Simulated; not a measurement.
**YSi2 (AlB2 type): response to moved atoms and strain**

How does YSi2 (AlB2 type) push back when it is distorted? Each run changes the relaxed cell in one way.

Method: DFT PBE, scalar-relativistic, plane waves, PAW.

2 further runs of the same task are left out: 2 that didn't finish.

**1. The system as given**

The structure is hexagonal, space group P6/mmm (No. 191). The conventional cell has a = 4.106 Å, b = 4.106 Å, c = 3.955 Å, α = 90.00°, β = 90.00°, γ = 120.00°. Y (site symmetry 6/mmm) has 12 Si at 3.09 Å as nearest neighbours. Si (site symmetry -6m2) has 3 Si at 2.37 Å and 6 Y at 3.09 Å as nearest neighbours.

Structure file:

```cif
data_structure
_symmetry_space_group_name_H-M 'P6/mmm'
_symmetry_Int_Tables_number 191
_cell_length_a 4.1059
_cell_length_b 4.1059
_cell_length_c 3.9554
_cell_angle_alpha 90.000
_cell_angle_beta 90.000
_cell_angle_gamma 120.000
_cell_volume 57.75
loop_
_atom_site_label
_atom_site_type_symbol
_atom_site_symmetry_multiplicity
_atom_site_Wyckoff_symbol
_atom_site_fract_x
_atom_site_fract_y
_atom_site_fract_z
_atom_site_occupancy
Y1 Y 1 a 0.00000 0.00000 0.00000 1
Si1 Si 2 d 0.33333 0.66667 0.50000 1
```

An earlier run at PBE left this cell at 19.249 Å³/atom and 0.00 GPa (10×10×8 mesh).

The changes: atom 3 (Si) moved 0.05 Å along z; atom 2 (Si) moved 0.05 Å along x; strain e5 = +0.01, atoms carried along; all atoms moved at random (σ = 0.15 Å), cell strained at random (1 %); all atoms moved at random (σ = 0.03 Å), cell strained at random (1 %).

**2. Atom 3 (Si) moved 0.05 Å along z**

The input, input.yaml:

```yaml
crystal:
  lattice:
    - [4.1058918885, 0.0, 0.0]
    - [-2.0529459443, 3.5558066806, 0.0]
    - [0.0, 0.0, 3.9553751561]
  atoms:
    - { symbol: "Y", position: [0.0, 0.0, 0.0] }
    - { symbol: Si, position: [0.3333333333, 0.6666666667, 0.5] }
    - { symbol: Si, position: [0.6666666667, 0.3333333333, 0.512641026] }
basis:
  ecutwfc: 420
  ecutrho_ratio: 4
kpoints:
  mp_grid: { grid: [10, 10, 8] }
hamiltonian:
  xc: pbe
scf:
  occupations: { method: gaussian, width: 0.05 }
output:
  forces: true
  stress: true
  eigenvalues: true
  write_density: true
  write_potential: true
  elf: true
  volumetric_format: npy
```

Launch:

```console
$ dft run input.yaml --threads 2 --pin off --max-ram 2662MiB --backend cpu --events-out ev --progress --plain --runs-dir out
```

Standard output (excerpt; [...] marks lines left out):

```text
Warning: RAYON_NUM_THREADS=2 ignored (pool sized by the plan → 2); use --threads N
[...]
Pseudopotentials: kind: paw
Pseudopotential: Y, paw, valence charge 11, recommended cutoff 420 eV (normal), Y.paw
Pseudopotential: Si, paw, valence charge 4, recommended cutoff 420 eV (normal), Si.paw
Functional definition: PBE
[...]
Crystal: 3 atoms, lattice volume = 57.748 Å³
Basis set: ecut = 420 eV, 1141 PW (Γ), exchange–correlation on 60×60×54 points (8 copies of the dense FFT grid, shifted against one another)
Bands: 14, of which v1, the nominal top of the filled ones, is band 10 counted from 1 (9 counted from 0)
Symmetry: 6 space group operations
Space group: P3m1 (ITA 156), of the structure as read, at distance tolerance 3.9e-5 Å
k-points: 94 of 800 (time reversal used)
[...]
SCF iter   1: F=—  HF=-5121.893305 eV  |F-HF|=—  |Δ(HF+E_count)|=         —  Δρ=1.36e-3  dr2=1.51e-3  ethr=1.77e-3  ⟨swp⟩=5.3  Hψ=7710  notcnv=0
[...]
SCF iter   6: F=-5121.892546 eV  HF=-5121.892546 eV  |F-HF|=1.01e-8  |Δ(HF+E_count)|=   2.01e-7  Δρ=5.83e-6  dr2=1.96e-8  ethr=5.26e-10  ⟨swp⟩=7.0  Hψ=8417  notcnv=0
[...]
SCF converged after 6 iterations
Free energy (F): -5121.892546 eV
[...]
E sigma→0 (E₀):  -5121.891348 eV
Entropy (-TS):   -0.002397 eV (-0.799 meV/atom)
Fermi energy:    10.808200 eV
[...]
--- Forces (eV/Å), atoms counted from 1 ---
  atom   1  Y     -0.00000000     0.00000000     0.21122848
  atom   2  Si    -0.00000000     0.00000000    -0.06847326
  atom   3  Si     0.00000000    -0.00000000    -0.14275620
[...]
--- Stress (GPa, compression-positive) ---
       -0.002105       0.000000       0.000000
        0.000000      -0.002105       0.000000
       -0.000000       0.000000       0.030862
  P = ⅓ Tr σ = 0.0089 GPa (0.089 kbar)
--- Band table (eV; the first three rows and the last of 94) ---
  k-point 0: bands = ["-31.8484", "-11.8456", "-11.8456", "-11.8383", "-1.1631", "7.4354", "7.4354", "8.7478", "9.4756", "9.5211", "11.8729", "11.8729", "13.3886", "13.3886"]
[...]
```

It took 5 s on 2 threads of Arm Neoverse V1, shared host; peak memory 0.38 GiB.

This gives: volume 19.249 Å³/atom, pressure 0.01 GPa, no gap.

Forces on the atoms, as numbers:

```csv
atom,x (eV/Å),y (eV/Å),z (eV/Å)
Y1,0.000,0.000,0.211
Si2,0.000,0.000,-0.068
Si3,0.000,0.000,-0.143
```

Density in a lattice plane of the grid's cell (edges 4.11 and 4.11 Å, at 0.500 of the third edge), which holds Si.

Ten even steps from ' ' (0.06 e/Å³) to '@' (0.47 e/Å³):
```
    ....::::==++**%%@@@@@@@@##**++--::::....    
......::::==++**%%@@@@@@@@%%##**==--::..........
....::--==++**##%%%%%%%%%%%%##**==--::::........
::::--==++**####**++++**######**==--::::........
----==**####**==::::::==**####**==----::::::::::
==++**####**==..    ::==**####**++====--------==
**##%%%%##++::    ..--**%%%%##****++++++++++++++
##%%@@@@##==::....--**%%@@@@%%####**********####
@@@@@@@@##++==--==##%%@@@@@@@@%%%%########%%%%%%
@@@@@@@@%%******##%%@@@@@@@@@@%%##******%%@@@@@@
@@%%%%%%########%%%%@@@@@@@@%%##==--==++##@@@@@@
######********######%%@@@@%%**--....::==##@@@@%%
**++++++++++++++****##%%%%**--..    ::++##%%%%##
====--------====++**####**==::    ..==**####**++
--::::::::::----==**####**==::::::==**####**==--
::........::::--==**######**++++**####**++==--::
..........::::--==**##%%%%%%%%%%%%##**++==--::..
............::--==**##%%@@@@@@@@%%**++==::::....
      ....::::--++**##@@@@@@@@%%**++==::::....  
    ......::--==++##%%@@@@@@%%##++==--::......  
```
Columns run along the first of these edges and rows up along the second, over one cell in 24 and 20 even steps from the bottom left corner. Atoms in the plane (fractional): Si at (0.33, 0.67), Si at (0.67, 0.33).

ELF in the same plane.

Ten even steps from '0' (0.23) to '9' (0.78):
```
000124578999998765321000
011245678899988765321000
123456776666677765321111
234666542222456765332222
456765311101357765443333
677763113211468766555555
788752135213688877666667
999741011136899887777788
999742011478999986666899
999753335799999753335799
999866568999997411124799
988777778899863111014799
777666677888631242125788
655555566786410231136777
433334456775310111357765
222223356775422234566643
111112356777666667765432
000012356788999887654211
000012356789999986542100
000123457899999875432100
```
Columns run along the first of these edges and rows up along the second, over one cell in 24 and 20 even steps from the bottom left corner. Atoms in the plane (fractional): Si at (0.33, 0.67), Si at (0.67, 0.33).

Both are smooth fields of the valence electrons: close to the nuclei they are not physical.

The highest ELF values outside the cores: 0.83 beside Si, off the lines to its neighbours, 1.0 Å from Si; 0.78 on the Si–Si line, 1.0 Å from Si.

ELF in the plane through atom 1 (Y) and two of its nearest Si neighbours, 7.2 Å on a side, that atom in the middle and its first bond to the right.

Ten even steps from ' ' (0.06) to '@' (0.85):
```
++@@@@@@@@##::  --**####++==++##%%**==::......::==
%%@@##**%%@@++  ::**##++::----++%%##**++====------
##@@%%##@@@@++  ::##%%**----::**%%%%########**==--
--%%@@@@@@##..  ::**%%%%**++**##%%####%%%%%%##++--
  ..--==::      ::++####%%################%%##++--
::......      ....::::--------==++****########**==
**********==--..        ....  ..::==**####%%%%####
######%%%%##++..  ..++%%@@%%++..  --++##%%%%##%%%%
**----++%%%%**..  ++@@@@%%@@@@++  ::++##**==::--**
==--==--**##**....##@@##--##@@##....**##++--++--==
++--::==**##++..  ++@@@@%%@@@@++  ::**%%##==----**
%%####%%%%##++--  ..++%%@@%%++    ::++%%%%%%######
####%%%%####**==::..  ....        ..--++**********
==**########****++==------::::................::::
--**##%%####################**==::      ::==--..  
--**%%%%%%%%##%%%%##**++##%%%%**::  ..##@@@@@@%%--
--++**########%%%%++::----**%%**::  ++@@@@##%%@@##
----====++++**%%%%++--==::++##**::  ++@@%%**##@@%%
==::......::==##%%##++==++####++::  ::##@@@@@@@@++
```
Atoms in the plane (Å from the middle): Si (3.1, 0.0), Y (2.8, -3.0), Si (-0.3, -3.1), Si (0.3, 3.0), Y (0.0, 0.0), Si (-3.1, 0.0), Y (-2.8, 3.0).

**3. Atom 2 (Si) moved 0.05 Å along x**

The input, input.yaml:

```yaml
crystal:
  lattice:
    - [4.1058918885, 0.0, 0.0]
    - [-2.0529459443, 3.5558066806, 0.0]
    - [0.0, 0.0, 3.9553751561]
  atoms:
    - { symbol: "Y", position: [0.0, 0.0, 0.0] }
    - { symbol: Si, position: [0.3455109555, 0.6666666667, 0.5] }
    - { symbol: Si, position: [0.6666666667, 0.3333333333, 0.5] }
basis:
  ecutwfc: 420
  ecutrho_ratio: 4
kpoints:
  mp_grid: { grid: [10, 10, 8] }
hamiltonian:
  xc: pbe
scf:
  occupations: { method: gaussian, width: 0.05 }
output:
  forces: true
  stress: true
  eigenvalues: true
```

Launch:

```console
$ dft run input.yaml --threads 2 --pin off --max-ram 2662MiB --backend cpu --events-out ev --progress --plain --runs-dir out
```

Standard output (excerpt; [...] marks lines left out):

```text
Warning: RAYON_NUM_THREADS=2 ignored (pool sized by the plan → 2); use --threads N
[...]
[... 4 set-up lines as earlier in the session ...]
[...]
Crystal: 3 atoms, lattice volume = 57.748 Å³
Basis set: ecut = 420 eV, 1141 PW (Γ), exchange–correlation on 60×60×54 points (8 copies of the dense FFT grid, shifted against one another)
Bands: 14, of which v1, the nominal top of the filled ones, is band 10 counted from 1 (9 counted from 0)
Symmetry: 2 space group operations
Space group: Pm (ITA 6), of the structure as read, at distance tolerance 3.9e-5 Å
k-points: 260 of 800 (time reversal used)
[...]
SCF iter   1: F=—  HF=-5121.886797 eV  |F-HF|=—  |Δ(HF+E_count)|=         —  Δρ=1.44e-3  dr2=1.70e-3  ethr=1.77e-3  ⟨swp⟩=5.3  Hψ=21383  notcnv=0
[...]
SCF iter   6: F=-5121.885981 eV  HF=-5121.885981 eV  |F-HF|=2.32e-8  |Δ(HF+E_count)|=   4.54e-7  Δρ=6.34e-6  dr2=3.67e-8  ethr=5.26e-10  ⟨swp⟩=4.1  Hψ=15551  notcnv=0
[...]
SCF converged after 6 iterations
Free energy (F): -5121.885981 eV
[...]
E sigma→0 (E₀):  -5121.884848 eV
Entropy (-TS):   -0.002266 eV (-0.755 meV/atom)
Fermi energy:    10.813041 eV
[...]
--- Forces (eV/Å), atoms counted from 1 ---
  atom   1  Y      0.08133133     0.00484538    -0.00000000
  atom   2  Si    -0.40874576     0.03888982     0.00000000
  atom   3  Si     0.32741950    -0.04373818    -0.00000000
[...]
--- Stress (GPa, compression-positive) ---
        0.400200      -0.969907      -0.000000
       -0.969907       0.014985       0.000000
       -0.000000       0.000000      -0.034943
  P = ⅓ Tr σ = 0.1267 GPa (1.267 kbar)
--- Band table (eV; the first three rows and the last of 260) ---
  k-point 0: bands = ["-31.8511", "-11.8490", "-11.8466", "-11.8410", "-1.1664", "7.3112", "7.5627", "8.7619", "9.4665", "9.5120", "11.7176", "12.0342", "13.3349", "13.4275"]
[...]
```

Run time: 9.5 s. Hardware: 2 threads of Arm Neoverse V1, shared host; peak memory 0.5 GiB.

This gives: volume 19.249 Å³/atom, pressure 0.13 GPa, metallic.

Forces on the atoms, as numbers:

```csv
atom,x (eV/Å),y (eV/Å),z (eV/Å)
Y1,0.081,0.005,0.000
Si2,-0.409,0.039,0.000
Si3,0.327,-0.044,0.000
```

**4. Strain e5 = +0.01, atoms carried along**

The input, input.yaml:

```yaml
crystal:
  lattice:
    - [4.1058918885, 0.0, 0.0205294594]
    - [-2.0529459443, 3.5558066806, -0.0102647297]
    - [0.0197768758, 0.0, 3.9553751561]
  atoms:
    - { symbol: "Y", position: [0.0, 0.0, 0.0] }
    - { symbol: Si, position: [0.3333333333, 0.6666666667, 0.5] }
    - { symbol: Si, position: [0.6666666667, 0.3333333333, 0.5] }
basis:
  ecutwfc: 420
  ecutrho_ratio: 4
kpoints:
  mp_grid: { grid: [10, 10, 8] }
hamiltonian:
  xc: pbe
scf:
  occupations: { method: gaussian, width: 0.05 }
output:
  forces: true
  stress: true
  eigenvalues: true
```

Launch:

```console
$ dft run input.yaml --threads 2 --pin off --max-ram 2662MiB --backend cpu --events-out ev --progress --plain --runs-dir out
```

Standard output (excerpt; [...] marks lines left out):

```text
Warning: RAYON_NUM_THREADS=2 ignored (pool sized by the plan → 2); use --threads N
[...]
[... 4 set-up lines as earlier in the session ...]
[...]
Crystal: 3 atoms, lattice volume = 57.746 Å³
Basis set: ecut = 420 eV, 1129 PW (Γ), exchange–correlation on 60×60×54 points (8 copies of the dense FFT grid, shifted against one another)
Bands: 14, of which v1, the nominal top of the filled ones, is band 10 counted from 1 (9 counted from 0)
Symmetry: 4 space group operations
Space group: C2/m (ITA 12), of the structure as read, at distance tolerance 3.9e-5 Å
k-points: 227 of 800
[...]
SCF iter   1: F=—  HF=-5121.896062 eV  |F-HF|=—  |Δ(HF+E_count)|=         —  Δρ=1.36e-3  dr2=1.48e-3  ethr=1.77e-3  ⟨swp⟩=5.3  Hψ=18665  notcnv=0
[...]
SCF iter   6: F=-5121.895281 eV  HF=-5121.895281 eV  |F-HF|=7.89e-9  |Δ(HF+E_count)|=   1.27e-7  Δρ=5.49e-6  dr2=1.74e-8  ethr=5.26e-10  ⟨swp⟩=5.8  Hψ=15012  notcnv=0
[...]
SCF converged after 6 iterations
Free energy (F): -5121.895281 eV
[...]
E sigma→0 (E₀):  -5121.893895 eV
Entropy (-TS):   -0.002771 eV (-0.924 meV/atom)
Fermi energy:    10.808714 eV
[...]
--- Forces (eV/Å), atoms counted from 1 ---
  atom   1  Y      0.00000000     0.00000000     0.00000000
  atom   2  Si     0.00000000    -0.00159621     0.00000000
  atom   3  Si    -0.00000000     0.00159621     0.00000000
[...]
--- Stress (GPa, compression-positive) ---
        0.030069       0.000000      -0.429441
        0.000000       0.007898      -0.000000
       -0.429440      -0.000000      -0.003644
  P = ⅓ Tr σ = 0.0114 GPa (0.114 kbar)
--- Band table (eV; the first three rows and the last of 227) ---
  k-point 0: bands = ["-31.8485", "-11.8457", "-11.8453", "-11.8381", "-1.1642", "7.4349", "7.4354", "8.7649", "9.4681", "9.5153", "11.8759", "11.8761", "13.3812", "13.3839"]
[...]
```

Wall time 4.9 s (2 threads of Arm Neoverse V1, shared host); peak memory 0.43 GiB.

Read off: volume 19.249 Å³/atom, pressure 0.01 GPa, no gap.

**5. All atoms moved at random (σ = 0.15 Å), cell strained at random (1 %)**

The input, input.yaml:

```yaml
crystal:
  lattice:
    - [4.0374866611, 0.0210428744, -0.0162438786]
    - [-2.0005196668, 3.5872720924, 0.0225024185]
    - [-0.0156483988, 0.0159964237, 4.0067711162]
  atoms:
    - { symbol: "Y", position: [0.0122475085, 0.0482583113, -0.0122115269] }
    - { symbol: Si, position: [0.3176089396, 0.6491106051, 0.4742266748] }
    - { symbol: Si, position: [0.670143552, 0.3026310837, 0.5379848521] }
basis:
  ecutwfc: 420
  ecutrho_ratio: 4
kpoints:
  mp_grid: { grid: [10, 10, 8] }
hamiltonian:
  xc: pbe
scf:
  occupations: { method: gaussian, width: 0.05 }
output:
  forces: true
  stress: true
  eigenvalues: true
```

Launch:

```console
$ dft run input.yaml --threads 2 --pin off --max-ram 2662MiB --backend cpu --events-out ev --progress --plain --runs-dir out
```

Standard output (excerpt; [...] marks lines left out):

```text
Warning: RAYON_NUM_THREADS=2 ignored (pool sized by the plan → 2); use --threads N
[...]
[... 4 set-up lines as earlier in the session ...]
[...]
Crystal: 3 atoms, lattice volume = 58.199 Å³
Basis set: ecut = 420 eV, 1141 PW (Γ), exchange–correlation on 54×60×54 points (8 copies of the dense FFT grid, shifted against one another)
Bands: 14, of which v1, the nominal top of the filled ones, is band 10 counted from 1 (9 counted from 0)
Symmetry: 1 space group operations
Space group: P1 (ITA 1), of the structure as read, at distance tolerance 3.9e-5 Å
k-points: 404 of 800 (time reversal used)
[...]
SCF iter   1: F=—  HF=-5121.670525 eV  |F-HF|=—  |Δ(HF+E_count)|=         —  Δρ=1.79e-3  dr2=2.05e-3  ethr=1.77e-3  ⟨swp⟩=5.4  Hψ=33828  notcnv=0
[...]
SCF iter   7: F=-5121.669794 eV  HF=-5121.669794 eV  |F-HF|=2.16e-8  |Δ(HF+E_count)|=   6.26e-8  Δρ=5.18e-6  dr2=2.90e-8  ethr=5.26e-10  ⟨swp⟩=5.1  Hψ=19775  notcnv=0
[...]
SCF converged after 7 iterations
Free energy (F): -5121.669794 eV
[...]
E sigma→0 (E₀):  -5121.668763 eV
Entropy (-TS):   -0.002063 eV (-0.688 meV/atom)
Fermi energy:    10.674053 eV
[...]
--- Forces (eV/Å), atoms counted from 1 ---
  atom   1  Y      0.56756046    -0.93436964     0.77226427
  atom   2  Si     0.61020681     0.48070211    -0.08769800
  atom   3  Si    -1.17777925     0.45367550    -0.68458180
[...]
--- Stress (GPa, compression-positive) ---
        0.335378       0.587993       1.612784
        0.587993       1.918613      -1.463862
        1.612784      -1.463862       2.061551
  P = ⅓ Tr σ = 1.4385 GPa (14.385 kbar)
--- Band table (eV; the first three rows and the last of 404) ---
  k-point 0: bands = ["-31.9295", "-11.9691", "-11.9365", "-11.9201", "-1.2387", "7.1208", "7.7621", "8.3360", "9.1504", "9.5344", "11.5886", "12.0215", "13.1070", "13.2245"]
[...]
```

Run time: 16 s. Hardware: 2 threads of Arm Neoverse V1, shared host; peak memory 0.62 GiB.

This gives: volume 19.400 Å³/atom, pressure 1.44 GPa, no gap.

Forces on the atoms, as numbers:

```csv
atom,x (eV/Å),y (eV/Å),z (eV/Å)
Y1,0.568,-0.934,0.772
Si2,0.610,0.481,-0.088
Si3,-1.178,0.454,-0.685
```

**6. All atoms moved at random (σ = 0.03 Å), cell strained at random (1 %)**

The input, input.yaml:

```yaml
crystal:
  lattice:
    - [4.0689261207, -0.010089998, -0.0214543787]
    - [-2.043201255, 3.5448773634, -0.038335308]
    - [-0.0206678887, -0.0545756843, 3.9296476644]
  atoms:
    - { symbol: "Y", position: [-0.0087744249, -0.0083725979, -0.0002942621] }
    - { symbol: Si, position: [0.3328804332, 0.6657923666, 0.4943977554] }
    - { symbol: Si, position: [0.6758939917, 0.3425802314, 0.5058965067] }
basis:
  ecutwfc: 420
  ecutrho_ratio: 4
kpoints:
  mp_grid: { grid: [10, 10, 8] }
hamiltonian:
  xc: pbe
scf:
  occupations: { method: gaussian, width: 0.05 }
output:
  forces: true
  stress: true
  eigenvalues: true
```

Launch:

```console
$ dft run input.yaml --threads 2 --pin off --max-ram 2662MiB --backend cpu --events-out ev --progress --plain --runs-dir out
```

Standard output (excerpt; [...] marks lines left out):

```text
Warning: RAYON_NUM_THREADS=2 ignored (pool sized by the plan → 2); use --threads N
[...]
[... 4 set-up lines as earlier in the session ...]
[...]
Crystal: 3 atoms, lattice volume = 56.587 Å³
Basis set: ecut = 420 eV, 1115 PW (Γ), exchange–correlation on 60×60×54 points (8 copies of the dense FFT grid, shifted against one another)
Bands: 14, of which v1, the nominal top of the filled ones, is band 10 counted from 1 (9 counted from 0)
[... 1 set-up line as earlier in the session ...]
Space group: P1 (ITA 1), of the structure as read, at distance tolerance 3.8e-5 Å
k-points: 404 of 800 (time reversal used)
[...]
SCF iter   1: F=—  HF=-5121.867814 eV  |F-HF|=—  |Δ(HF+E_count)|=         —  Δρ=1.44e-3  dr2=1.41e-3  ethr=1.77e-3  ⟨swp⟩=5.3  Hψ=33577  notcnv=0
[...]
SCF iter   6: F=-5121.867104 eV  HF=-5121.867104 eV  |F-HF|=7.51e-8  |Δ(HF+E_count)|=   1.09e-7  Δρ=8.49e-6  dr2=9.94e-8  ethr=5.26e-10  ⟨swp⟩=4.1  Hψ=24575  notcnv=0
[...]
SCF converged after 6 iterations
Free energy (F): -5121.867104 eV
[...]
E sigma→0 (E₀):  -5121.866024 eV
Entropy (-TS):   -0.002162 eV (-0.721 meV/atom)
Fermi energy:    11.072173 eV
[...]
--- Forces (eV/Å), atoms counted from 1 ---
  atom   1  Y      0.10114115     0.17250664     0.05284135
  atom   2  Si     0.15895123     0.24659655     0.02001913
  atom   3  Si    -0.26009129    -0.41910293    -0.07286237
[...]
--- Stress (GPa, compression-positive) ---
        2.796019       0.529839       0.501217
        0.529839       1.744260       1.472328
        0.501217       1.472327       1.635003
  P = ⅓ Tr σ = 2.0584 GPa (20.584 kbar)
--- Band table (eV; the first three rows and the last of 404) ---
  k-point 0: bands = ["-31.5059", "-11.5176", "-11.5094", "-11.5040", "-1.0247", "7.5531", "7.7271", "9.0050", "9.7089", "9.8184", "11.9857", "12.3065", "13.6164", "13.7075"]
[...]
```

Wall time 15 s (2 threads of Arm Neoverse V1, shared host); peak memory 0.61 GiB.

Result: volume 18.862 Å³/atom, pressure 2.06 GPa, no gap.

Forces on the atoms, as numbers:

```csv
atom,x (eV/Å),y (eV/Å),z (eV/Å)
Y1,0.101,0.173,0.053
Si2,0.159,0.247,0.020
Si3,-0.260,-0.419,-0.073
```

**7. Results**

| change | change of free energy (meV/atom) | largest force (eV/Å) | largest change of stress (GPa) |
| --- | --- | --- | --- |
| atom 3 (Si) moved 0.05 Å along z | 1.17 | 0.211 | 0.03 |
| atom 2 (Si) moved 0.05 Å along x | 3.36 | 0.411 | 0.97 |
| strain e5 = +0.01, atoms carried along | 0.26 | 0.002 | 0.43 |
| all atoms moved at random (σ = 0.15 Å), cell strained at random (1 %) | 75.42 | 1.436 | 2.06 |
| all atoms moved at random (σ = 0.03 Å), cell strained at random (1 %) | 9.65 | 0.499 | 2.80 |

Moving atom 3 by 0.05 Å meets a restoring force of 0.143 eV/Å along the move, a force constant of about 2.9 eV/Å². Moving atom 2 by 0.05 Å meets a restoring force of 0.409 eV/Å along the move, a force constant of about 8.2 eV/Å². The strain e5 = +0.01 changes that stress component by -0.43 GPa (compression positive), a ratio of 43 GPa; that is a secant over a finite strain with the atoms carried along, not the elastic constant. No change lowers the energy by more than 0.5 meV/atom; other distortions weren't tried.
